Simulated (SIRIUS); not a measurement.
ZrO:

```xyz
2
Lattice="1.8266 -2.9188 0.0000 1.8266 2.9188 0.0000 0.0000 0.0000 2.6199" Properties=species:S:1:pos:R:3 pbc="T T T"
Zr    0.0000    0.0000    0.0000
O     1.8266    0.0000    0.0000
```

The cell was built by a generator and needn't be a form met in nature.

Program: SIRIUS 7.10.0. Alike in all runs: task single point; potentials or basis PseudoDojo 0.4.1 PBE standard (scalar relativistic); no spin polarisation; cell as given; k mesh 6 × 6 × 7; cutoff (eV) 1152; smearing fermi-dirac 0.05 eV.

Problem. Order these runs on this cell by their pressure, lowest first.
A. level PW86PBE; libxc names ["XC_GGA_X_PW86", "XC_GGA_C_PBE"]
B. level SG4; libxc names ["XC_GGA_X_SG4", "XC_GGA_C_SG4"]
C. level LDA; libxc names ["XC_LDA_X", "XC_LDA_C_PW"]
D. level PW91; libxc names ["XC_GGA_X_PW91", "XC_GGA_C_PW91"]
E. level RPBE; libxc names ["XC_GGA_X_RPBE", "XC_GGA_C_PBE"]

Solution. C (57.3 GPa), B (60.2 GPa), D (65.8 GPa), E (68.7 GPa), A (71.8 GPa).

Caveats: the pressure on the cell as given is tens of GPa; the potentials were made for another functional, which shifts forces and pressure; the potentials were made for a functional far from this one (some runs).

Runs at the PBE level aren't shown here.

Wall time of the runs with 2 atoms in the input: SG4 single point, 51 s; LDA single point, 51 s; PW86PBE single point, 51 s; PW91 single point, 52 s; RPBE single point, 56 s. They ran on one thread of Arm Neoverse V1. The times give a sense of scale, and aren't a controlled comparison. The hosts were shared with other jobs.
